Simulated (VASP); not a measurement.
# Be (P3_121) in VASP: further runs

The runs below take Be through single point, relaxation of cell and atoms, with PBE.

Everything below comes from runs of VASP 6.6.1. Logs are shortened: lines on timing, memory, paths and dates and some standing lists are left out, and cuts for length are marked.

### Step 1. The crystal as given

Symmetry: P3_121, No. 152, trigonal system. The conventional cell has a = 2.913 Å, b = 2.913 Å, c = 3.305 Å, α = 90.00°, β = 90.00°, γ = 120.00°. Be (site symmetry 2) has 2 Be at 1.58 Å as nearest neighbours.

The cell was built by a generator and needn't be a form met in nature.

### Step 2. Single point, PBE

File INCAR:

```
ALGO = Normal
EDIFF = 1E-6
ENCUT = 520
GGA = PE
ISIF = 2
ISMEAR = 0
LASPH = True
LCHARG = False
LREAL = False
LWAVE = False
NBANDS = 10
NELM = 100
PREC = Accurate
SIGMA = 0.1
```

File KPOINTS:

```
k-points
0
Gamma
  9 9 6
```

File POSCAR:

```
Be
1.0
    2.9132112873      0.0000000000      0.0000000000
   -1.4566056437      2.5229149814      0.0000000000
    0.0000000000      0.0000000000      3.3051357248
Be
3
Direct
    0.2254000000      0.0000000000      0.3333333333
    0.0000000000      0.2254000000      0.6666666667
    0.7746000000      0.7746000000      0.0000000000
```

Potentials or basis: VASP PAW PBE potentials, release 64 (Be).

Launch:

```bash
$ cat potpaw_PBE.64/Be/POTCAR > POTCAR
$ mpirun -np 1 vasp_std > vasp.out
```

OUTCAR:

```text
EDIFF = 1E-6
   ENCUT = 520
   GGA = PE
   ISIF = 2
   ISMEAR = 0
   LASPH = True
   LREAL = False
   NELM = 100
   PREC = Accurate

 ion  position               nearest neighbor table
   1  0.225  0.000  0.333-   3 1.58   2 1.58   3 2.29   3 2.29   2 2.29   2 2.29
   2  0.000  0.225  0.667-   3 1.58   1 1.58   3 2.29   3 2.29   1 2.29   1 2.29
   3  0.775  0.775  0.000-   1 1.58   2 1.58   2 2.29   1 2.29   1 2.29   2 2.29

  LATTYP: Found a hexagonal cell.
 ALAT       =     2.9132112873
 C/A-ratio  =     1.1345334749

  Lattice vectors:

 A1 = (   2.9132112873,   0.0000000000,   0.0000000000)
 A2 = (  -1.4566056437,   2.5229149814,   0.0000000000)
 A3 = (   0.0000000000,   0.0000000000,   3.3051357248)

Analysis of symmetry for initial positions (statically):
=====================================================================
 Subroutine PRICEL returns:
 Original cell was already a primitive cell.

 Routine SETGRP: Setting up the symmetry group for a
 hexagonal supercell.

 Subroutine GETGRP returns: Found  6 space group operations
 (whereof  2 operations were pure point group operations)
 out of a pool of 24 trial point group operations.

The static configuration has the point symmetry C_2 .
 The point group associated with its full space group is D_3 .

Analysis of symmetry for dynamics (positions and initial velocities):
=====================================================================
 Subroutine PRICEL returns:
 Original cell was already a primitive cell.

 Routine SETGRP: Setting up the symmetry group for a
 hexagonal supercell.

 Subroutine GETGRP returns: Found  6 space group operations
 (whereof  2 operations were pure point group operations)
 out of a pool of 24 trial point group operations.

The dynamic configuration has the point symmetry C_2 .
 The point group associated with its full space group is D_3 .

 Subroutine INISYM returns: Found  6 space group operations
 (whereof  2 operations are pure point group operations),
 and found     1 'primitive' translations

----------------------------------------------------------------------------------------

                                     Primitive cell

  volume of cell :      24.2920

  direct lattice vectors                    reciprocal lattice vectors
     2.913211287  0.000000000  0.000000000     0.343263808  0.198183452  0.000000000
    -1.456605644  2.522914981  0.000000000     0.000000000  0.396366904  0.000000000
     0.000000000  0.000000000  3.305135725     0.000000000  0.000000000  0.302559436

  length of vectors
     2.913211287  2.913211287  3.305135725     0.396366904  0.396366904  0.302559436

  position of ions in fractional coordinates (direct lattice)
     0.225400000  0.000000000  0.333333333
     0.000000000  0.225400000  0.666666667
     0.774600000  0.774600000  0.000000000

  ion indices of the primitive-cell ions
   primitive index   ion index
                 1           1
                 2           2
                 3           3

----------------------------------------------------------------------------------------

 KPOINTS: k-points

Automatic generation of k-mesh.
 Grid dimensions read from file:
 generate k-points for:    9    9    6

 Generating k-lattice:

  Cartesian coordinates                     Fractional coordinates (reciprocal lattice)
     0.038140423  0.022020384  0.000000000     0.111111111  0.000000000  0.000000000
     0.000000000  0.044040767  0.000000000     0.000000000  0.111111111  0.000000000
     0.000000000  0.000000000  0.050426573     0.000000000  0.000000000  0.166666667

  Length of vectors
     0.044040767  0.044040767  0.050426573

  Shift w.r.t. Gamma in fractional coordinates (k-lattice)
     0.000000000  0.000000000  0.000000000

 Subroutine IBZKPT returns following result:
 ===========================================

 Found     62 irreducible k-points:

 Following reciprocal coordinates:
            Coordinates               Weight
  0.000000  0.000000  0.000000      1.000000
  0.111111 -0.000000  0.000000      6.000000
  0.222222  0.000000  0.000000      6.000000
  0.333333  0.000000  0.000000      6.000000
  0.444444  0.000000  0.000000      6.000000
  0.111111  0.111111  0.000000      6.000000
[... 16 lines left out ...]
  0.222222  0.111111  0.166667     12.000000
 -0.111111  0.333333  0.166667     12.000000
 [... further k-points ...]
   k-points           NKPTS =     62   k-points in BZ     NKDIM =     62   number of bands    NBANDS=     10
   number of dos      NEDOS =    301   number of ions     NIONS =      3
   total plane-waves  NPLWV =  16128
   dimension x,y,z NGX =    24 NGY =   24 NGZ =   28
   dimension x,y,z NGXF=    48 NGYF=   48 NGZF=   56
   ions per type =               3
   NGX,Y,Z   is equivalent  to a cutoff of  13.70, 13.70, 14.08 a.u.
   NGXF,Y,Z  is equivalent  to a cutoff of  27.39, 27.39, 28.17 a.u.
 SYSTEM =  unknown system
   PREC   = accura    normal or accurate (medium, high low for compatibility)
   ISTART =      0    job   : 0-new  1-cont  2-samecut
   ICHARG =      2    charge: 1-file 2-atom 10-const
   ISPIN  =      1    spin polarized calculation?
   LNONCOLLINEAR =      F non collinear calculations
   LSORBIT =      F    spin-orbit coupling
   LASPH  =      T    aspherical Exc in radial PAW
   ENCUT  =  520.0 eV  38.22 Ry    6.18 a.u.   5.42  5.42  6.15*2*pi/ulx,y,z
   NELM   =    100;   NELMIN=  2; NELMDL= -5     # of ELM steps
   EDIFF  = 0.1E-05   stopping-criterion for ELM
   LREAL  =      F    real-space projection
   EDIFFG = 0.1E-04   stopping-criterion for IOM
   NSW    =      0    number of steps for IOM
   IBRION =     -1    ionic relax: 0-MD 1-quasi-New 2-CG
   NFREE  =      0    steps in history (QN), initial steepest desc. (CG)
   ISIF   =      2    stress and relaxation
   ISYM   =      2    0-nonsym 1-usesym 2-fastsym
   POTIM  = 0.5000    time-step for ionic-motion
   TEBEG  =    0.0;   TEEND  =   0.0 temperature during run
   PSTRESS=    0.0 pullay stress
   NELECT =       6.0000    total number of electrons
   NUPDOWN=      -1.0000    fix difference up-down
   EMIN   =  10.00;   EMAX   =-10.00  energy-range for DOS
   EFERMI =   0.00;   METHOD = LEGACY
   ISMEAR =     0;   SIGMA  =   0.10  broadening in eV -4-tet -1-fermi 0-gaus
   EFERMI_NEDOS =   21; number of points for ismear=-14 and -15
   IALGO  =     38    algorithm
   IMIX   =      4    mixing-type and parameters
     AMIX     =   0.40;   BMIX     =  1.00
     AMIX_MAG =   1.60;   BMIX_MAG =  1.00
  volume/ion in A,a.u.               =       8.10        54.64
  Fermi-wavevector in a.u.,A,eV,Ry     =   1.027158  1.941047 14.354877  1.055054
  Thomas-Fermi vector in A             =   2.161088
   LORBIT       =      0    0 simple, 1 ext, 2 COOP (PROOUT), +10 PAW based schemes
   GGA     = PE    functional components
   LHFCALC =     F    Hartree Fock is set to
   AEXX    =    0.0000 exact exchange contribution
   IVDW    =     0    specifies the selected vdW correction
   LEPSILON=     F    determine dielectric tensor
   LRPA    =     F    only Hartree local field effects (RPA)
 non-spin polarized calculation
 Gauss-broadening in eV      SIGMA  =   0.10
  energy-cutoff  :      520.00
  volume of cell :       24.29
 maximum number of plane-waves:       685
 NGX is ok and might be reduce to    24

 number of electron       6.0000000 magnetization

 Free energy of the ion-electron system (eV)
  ---------------------------------------------------
  ext. energy  EPLUGINS =         0.00000000
  ---------------------------------------------------
  free energy    TOTEN  =        -4.48802837 eV

  energy without entropy =       -4.48393266  energy(sigma->0) =       -4.48598052

 E-fermi :   6.5038     XC(G=0): -10.4351

 val. band max:        6.4814967479   @ k =   0.2222   0.2222   0.3333
 cond. band min:       6.5337879786   @ k =   0.4444   0.0000   0.3333
 fundamental gap:      0.0522912307
 Fermi energy:         6.5038498707

 k-point     1 :       0.0000    0.0000    0.0000
  band No.  band energies     occupation
      1      -4.2713      2.00000
      2       5.6322      2.00000
      3       5.6322      2.00000
      4       9.9796      0.00000
      5      11.9964      0.00000
      6      11.9964      0.00000
      7      15.9905      0.00000
      8      16.8479      0.00000
      9      16.8479      0.00000
     10      21.9400      0.00000

 k-point     2 :       0.1111   -0.0000    0.0000
  band No.  band energies     occupation
      1      -4.0601      2.00000
      2       5.7272      2.00000
      3       5.7791      2.00000
      4       8.6945      0.00000
      5      10.7815      0.00000
      6      12.6996      0.00000
      7      15.8328      0.00000
      8      17.1547      0.00000
      9      17.5382      0.00000
     10      21.6677      0.00000

 k-point     3 :       0.2222    0.0000    0.0000
  band No.  band energies     occupation
      1      -3.4246      2.00000
      2       5.3757      2.00000
      3       6.2046      1.99998
      4       7.1582      0.00000
      5       9.1093      0.00000
      6      12.6732      0.00000
      7      16.0153      0.00000
      8      16.5942      0.00000
      9      17.8371      0.00000
     10      22.0751      0.00000
[... 248 lines left out ...]
 k-point    23 :       0.2222    0.1111    0.1667
  band No.  band energies     occupation
      1      -2.5346      2.00000
      2       3.6673      2.00000
      3       5.2810      2.00000
      4       7.5201      0.00000
      5       9.3838      0.00000
      6      12.7801      0.00000
      7      13.8998      0.00000
      8      17.0028      0.00000
      9      18.8863      0.00000
     10      20.7934      0.00000

 k-point    24 :      -0.1111    0.3333    0.1667
  band No.  band energies     occupation
      1      -2.5150      2.00000
      2       3.2517      2.00000
      3       6.1320      2.00000
      4       7.3343      0.00000
      5       8.8738      0.00000
      6      12.9114      0.00000
      7      15.0169      0.00000
      8      16.1027      0.00000
      9      19.0339      0.00000
     10      19.4219      0.00000

 [... further k-points ...]

------------------------ aborting loop because EDIFF is reached ----------------------------------------

  FORCE on cell =-STRESS in cart. coord.  units (eV):
  Direction    XX          YY          ZZ          XY          YZ          ZX
  --------------------------------------------------------------------------------------
  -------------------------------------------------------------------------------------
  Total        6.6620267      6.6620267     11.9653888     -0.0000000      0.0000000     -0.0000000
  in kB      439.3929172    439.3929172    789.1753257     -0.0000000      0.0000000     -0.0000000
  external PRESSURE =     555.9870534 kB  Pullay stress =       0.0000000 kB

 VOLUME and BASIS-vectors are now :
 -----------------------------------------------------------------------------
  energy-cutoff  :      520.00
  volume of cell :       24.29
      direct lattice vectors                 reciprocal lattice vectors
     2.913211287  0.000000000  0.000000000     0.343263808  0.198183452  0.000000000
    -1.456605644  2.522914981  0.000000000     0.000000000  0.396366904  0.000000000
     0.000000000  0.000000000  3.305135725     0.000000000  0.000000000  0.302559436

 POSITION                                       TOTAL-FORCE (eV/Angst)
 -----------------------------------------------------------------------------------
      0.65664      0.00000      1.10171         8.375515      0.000000      0.000000
     -0.32832      0.56867      2.20342        -4.187758      7.253409     -0.000000
      1.12829      1.95425      0.00000        -4.187758     -7.253409      0.000000
 -----------------------------------------------------------------------------------
    total drift:                               -0.000000     -0.000000      0.000000

  FREE ENERGIE OF THE ION-ELECTRON SYSTEM (eV)
  ---------------------------------------------------
  free  energy   TOTEN  =        -4.4880283739 eV

  energy  without entropy=       -4.4839326625  energy(sigma->0) =       -4.48598052
```

Run time: 9.9 s. Hardware: 1 thread of AMD EPYC 7R13 (Zen 3), shared host; peak memory 0.11 GiB.

What came out:

| Property | Result |
| --- | --- |
| Free energy | -4.4880 eV |
| Pressure | 55.6 GPa |
| Largest force | 8.376 eV/Å |
| Band gap on the k mesh | none (metal or under the smearing width) |

Forces on the atoms (eV/Å):
```
Be   8.376  0.000  0.000
Be  -4.188  7.253  0.000
Be  -4.188 -7.253  0.000
```

Stress tensor (GPa, compression positive):
```
43.94  0.00  0.00
 0.00 43.94  0.00
 0.00  0.00 78.92
```

Levels at points of the mesh, in eV from the Fermi level:
```tsv
k point	band 1	band 2	band 3	band 4	band 5	band 6
(0.00, 0.00, 0.00)	-10.78	-0.87	-0.87	3.48	5.49	5.49
(0.00, 0.00, 0.50)	-8.31	-8.31	4.46	5.38	5.38	8.65
```

Caveat: the pressure on the cell as given is tens of GPa; forces of over 1 eV/Å show positions far from the minimum, so gaps and moduli don't describe the material at rest.

### Step 3. Single point, PBE

This run uses another cell than the first one: it holds 1 atom, not 3.

File INCAR:

```
SYSTEM = Be
PREC = Accurate ; ENCUT = 520
EDIFF = 1E-6 ; ISMEAR = 0
SIGMA = 0.1 ; LREAL = .FALSE.
LASPH = .TRUE. ; NELM = 100
ALGO = Fast ; ISIF = 2
LWAVE = .FALSE. ; LCHARG = .FALSE.
GGA = PE ; NBANDS = 7
```

File KPOINTS:

```
Automatic mesh
0
G
  30 30 30
  0 0 0
```

File POSCAR:

```
Be
1.0
   -1.2500924774      1.2500924774      1.2500924774
    1.2500924774     -1.2500924774      1.2500924774
    1.2500924774      1.2500924774     -1.2500924774
Be
1
Direct
    0.0000000000      0.0000000000      0.0000000000
```

Potentials or basis: VASP PAW PBE potentials, release 64 (Be).

Launch:

```bash
$ cat potpaw_PBE.64/Be/POTCAR > POTCAR
$ mpirun -np 1 vasp_std > vasp.out
```

OUTCAR:

```text
SYSTEM = Be
   PREC = Accurate
   ENCUT = 520
   EDIFF = 1E-6
   ISMEAR = 0
   LREAL = .FALSE.
   LASPH = .TRUE.
   NELM = 100
   ISIF = 2
   GGA = PE

 ion  position               nearest neighbor table
   1  0.000  0.000  0.000-

  LATTYP: Found a body centered cubic cell.
 ALAT       =     2.5001849548

  Lattice vectors:

 A1 = (  -1.2500924774,   1.2500924774,   1.2500924774)
 A2 = (   1.2500924774,  -1.2500924774,   1.2500924774)
 A3 = (   1.2500924774,   1.2500924774,  -1.2500924774)

Analysis of symmetry for initial positions (statically):
=====================================================================
 Subroutine PRICEL returns:
 Original cell was already a primitive cell.

 Routine SETGRP: Setting up the symmetry group for a
 body centered cubic supercell.

 Subroutine GETGRP returns: Found 48 space group operations
 (whereof 48 operations were pure point group operations)
 out of a pool of 48 trial point group operations.

The static configuration has the point symmetry O_h .

Analysis of symmetry for dynamics (positions and initial velocities):
=====================================================================
 Subroutine PRICEL returns:
 Original cell was already a primitive cell.

 Routine SETGRP: Setting up the symmetry group for a
 body centered cubic supercell.

 Subroutine GETGRP returns: Found 48 space group operations
 (whereof 48 operations were pure point group operations)
 out of a pool of 48 trial point group operations.

The dynamic configuration has the point symmetry O_h .

 Subroutine INISYM returns: Found 48 space group operations
 (whereof 48 operations are pure point group operations),
 and found     1 'primitive' translations

----------------------------------------------------------------------------------------

                                     Primitive cell

  volume of cell :       7.8142

[... 107 lines left out ...]
  volume/ion in A,a.u.               =       7.81        52.73
  Fermi-wavevector in a.u.,A,eV,Ry     =   1.039416  1.964211 14.699536  1.080385
  Thomas-Fermi vector in A             =   2.173945
   LORBIT       =      0    0 simple, 1 ext, 2 COOP (PROOUT), +10 PAW based schemes
   GGA     = PE    functional components
   LHFCALC =     F    Hartree Fock is set to
   AEXX    =    0.0000 exact exchange contribution
   IVDW    =     0    specifies the selected vdW correction
   LEPSILON=     F    determine dielectric tensor
   LRPA    =     F    only Hartree local field effects (RPA)
 non-spin polarized calculation
 RMM-DIIS sequential band-by-band and
 Gauss-broadening in eV      SIGMA  =   0.10
  energy-cutoff  :      520.00
  volume of cell :        7.81
 maximum number of plane-waves:       236
   NGX =  7   NGY =  7   NGZ =  7

 number of electron       2.0000000 magnetization

 Free energy of the ion-electron system (eV)
  ---------------------------------------------------
  ext. energy  EPLUGINS =         0.00000000
  ---------------------------------------------------
  free energy    TOTEN  =        -3.66741546 eV

  energy without entropy =       -3.66696484  energy(sigma->0) =       -3.66719015

 E-fermi :   8.0294     XC(G=0): -10.6507

 val. band max:        7.9955603113   @ k =  -0.4000  -0.4000   0.1333
 cond. band min:       8.0410376848   @ k =   0.2667   0.2667   0.1667
 fundamental gap:      0.0454773735
 Fermi energy:         8.0294009740

 k-point     1 :       0.0000    0.0000    0.0000
  band No.  band energies     occupation
      1      -4.2952      2.00000
      2      27.4412      0.00000
      3      27.4412      0.00000
      4      27.4412      0.00000
      5      38.8268      0.00000
      6      38.8268      0.00000
      7      38.8268      0.00000
[... 221 lines left out ...]
 k-point    24 :       0.2667    0.0333    0.0000
  band No.  band energies     occupation
      1      -1.4491      2.00000
      2      16.3913      0.00000
      3      22.1053      0.00000
      4      24.6425      0.00000
      5      31.0566      0.00000
      6      33.4976      0.00000
      7      40.0820      0.00000

 [... further k-points ...]

------------------------ aborting loop because EDIFF is reached ----------------------------------------

  FORCE on cell =-STRESS in cart. coord.  units (eV):
  Direction    XX          YY          ZZ          XY          YZ          ZX
  --------------------------------------------------------------------------------------
  -------------------------------------------------------------------------------------
  Total        0.0075259      0.0075259      0.0075259     -0.0000000     -0.0000000      0.0000000
  in kB        1.5430662      1.5430662      1.5430662     -0.0000000     -0.0000000      0.0000000
  external PRESSURE =       1.5430662 kB  Pullay stress =       0.0000000 kB

 VOLUME and BASIS-vectors are now :
 -----------------------------------------------------------------------------
  energy-cutoff  :      520.00
  volume of cell :        7.81
      direct lattice vectors                 reciprocal lattice vectors
    -1.250092477  1.250092477  1.250092477     0.000000000  0.399970409  0.399970409
     1.250092477 -1.250092477  1.250092477     0.399970409  0.000000000  0.399970409
     1.250092477  1.250092477 -1.250092477     0.399970409  0.399970409  0.000000000

 POSITION                                       TOTAL-FORCE (eV/Angst)
 -----------------------------------------------------------------------------------
      0.00000      0.00000      0.00000        -0.000000      0.000000      0.000000
 -----------------------------------------------------------------------------------
    total drift:                               -0.000000     -0.000000      0.000000

  FREE ENERGIE OF THE ION-ELECTRON SYSTEM (eV)
  ---------------------------------------------------
  free  energy   TOTEN  =        -3.6674154553 eV

  energy  without entropy=       -3.6669648400  energy(sigma->0) =       -3.66719015
```

stdout:

```text
POSCAR found type information on POSCAR Be
 POSCAR found :  1 types and       1 ions
 scaLAPACK will be used
 LDA part: xc-table for (Slater+PW92), standard interpolation
 POSCAR, INCAR and KPOINTS ok, starting setup
 FFT: planning ... GRIDC
 FFT: planning ... GRID_SOFT
 FFT: planning ... GRID
 WAVECAR not read
 entering main loop
```

It took 16 s on 1 thread of AMD EPYC 7R13 (Zen 3), shared host; peak memory 0.11 GiB.

What came out:

| Property | Result |
| --- | --- |
| Free energy | -3.6674 eV |
| Pressure | 0.2 GPa |
| Band gap on the k mesh | none (metal or under the smearing width) |

[end of part 1 of 2]
